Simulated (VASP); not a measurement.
# Settings for AsH₃: self-consistent run

AsH₃, molecule in box, 4 atoms in the cell. RevPBE; PAW potentials As, H (PBE set). VASP 6.6.1. The cell is changed on purpose: last atom moved by 0.05 Å along z.

Wanted: energy within 2 meV/atom; forces within 0.01 eV/Å.

What the run is for: forces.

POSCAR:
```
AsH3
1.0
   12.0000000000      0.0000000000      0.0000000000
    0.0000000000     11.0000000000      0.0000000000
    0.0000000000      0.0000000000     11.0000000000
As H
1 3
Direct
    0.4886875000      0.5496545500      0.4586863600
    0.5358291700      0.5626272700      0.5864500000
    0.4176708300      0.4411909100      0.4956954500
    0.5844958300      0.4678272700      0.4242772700
```

The series start from Plane-wave cutoff (eV): 320; Precision mode (PREC): Accurate; Electronic threshold (eV): 1e-6; Bands in all (NBANDS): 16; Aspherical gradient terms in the spheres (LASPH): yes; Projection operators (LREAL): Auto, ROPT -0.00025; Electronic algorithm: ALGO=Normal; Density mixing: defaults; Support grid and gradient cutoff: ADDGRID=False GGA_COMPAT=False. Each series keeps the choices made before it, and each single choice may use up half of a tolerance.

## Plane-wave cutoff (eV)

| Plane-wave cutoff (eV) | Energy less reference (meV/atom) | Forces, largest deviation (eV/Å) | SCF iterations | Time (s) |
|---|---|---|---|---|
| 250 | 19.2 | 0.115 | 25 | 40 |
| 290 | 11.9 | 0.066 | 25 | 70 |
| 320 | 8.2 | 0.043 | 25 | 54 |
| 380 | 3.8 | 0.021 | 25 | 85 |
| 450 | 1.1 | 0.007 | 25 | 132 |
| 560 (reference) | 0.0 | 0.000 | 25 | 175 |

## Precision mode (PREC)

| Precision mode (PREC) | Energy less reference (meV/atom) | Forces, largest deviation (eV/Å) | SCF iterations | Time (s) |
|---|---|---|---|---|
| SingleN | 0.0 | 0.008 | 25 | 38 |
| Normal | 0.0 | 0.009 | 25 | 78 |
| Single | 0.0 | 0.002 | 25 | 79 |
| Accurate (reference) | 0.0 | 0.000 | 25 | 175 |

## Electronic threshold (eV)

| Electronic threshold (eV) | Energy less reference (meV/atom) | Forces, largest deviation (eV/Å) | SCF iterations | Time (s) |
|---|---|---|---|---|
| 0.001 | 0.5 | 0.008 | 13 | 40 |
| 0.0001 | 0.0 | 0.000 | 20 | 70 |
| 1e-5 | 0.0 | 0.000 | 22 | 74 |
| 1e-6 | 0.0 | 0.000 | 25 | 79 |
| 1e-7 | 0.0 | 0.000 | 27 | 92 |
| 1e-8 (reference) | 0.0 | 0.000 | 31 | 109 |

## Bands in all (NBANDS)

| Bands in all (NBANDS) | Energy less reference (meV/atom) | Forces, largest deviation (eV/Å) | SCF iterations | Time (s) |
|---|---|---|---|---|
| 5 | 0.0 | 0.000 | 21 | 32 |
| 6 | 0.0 | 0.000 | 21 | 35 |
| 8 | 0.0 | 0.000 | 20 | 40 |
| 10 | 0.0 | 0.000 | 20 | 38 |
| 16 | 0.0 | 0.000 | 20 | 70 |
| 28 (reference) | 0.0 | 0.000 | 20 | 113 |

## Question

The rows run from the loosest to the tightest. For each series: choose the loosest value from which every tighter one stays within half of the tolerance.

## Answer

- Plane-wave cutoff (eV): 560, the tightest run, since the next looser one is off by more than half of the tolerance (convergence isn't shown beyond it)
- Precision mode (PREC): Single
- Electronic threshold (eV): 0.0001
- Bands in all (NBANDS): 5

## All choices together

| Input | Energy less reference (meV/atom) | Forces, largest deviation (eV/Å) | Time (s) |
|---|---|---|---|
| the program's defaults (naive) | 23.2 | 0.123 | 15 |
| chosen settings | 0.0 | 0.002 | 32 |
| reference settings throughout | 0.0 | 0.000 | 279 |

The chosen settings stay within the tolerance of the reference run, but the reference itself isn't shown to be converged in: Plane-wave cutoff (eV).

## The input

INCAR:
```
ADDGRID = False
ALGO = Normal
EDIFF = 1E-4
EFERMI = MIDGAP
ENCUT = 560
GGA = RE
GGA_COMPAT = False
ISIF = 0
ISMEAR = 0
LASPH = True
LCHARG = False
LREAL = Auto
LWAVE = False
NBANDS = 5
NELM = 120
NELMDL = -8
PREC = Single
ROPT = -0.00025 -0.00025
SIGMA = 0.03
```

KPOINTS:
```
k-points
0
Gamma
  1 1 1
```

Commands:
```
cat potpaw_PBE.64/As/POTCAR potpaw_PBE.64/H/POTCAR > POTCAR
mpirun -np 1 vasp_gam > vasp.out
```

The chosen input took VASP 6.6.1 32 s on 1 core (Intel Xeon Platinum 8259CL @ 2.50GHz (Skylake/Cascade Lake)), a shared host.

## An input that fails: damping step far too long

The electronic loop stops at its limit of 92 steps.

Changes against the starting input:
```
- ALGO = Normal
- NELM = 120
+ ALGO = Damped
+ NELM = 92
+ TIME = 2.0
```
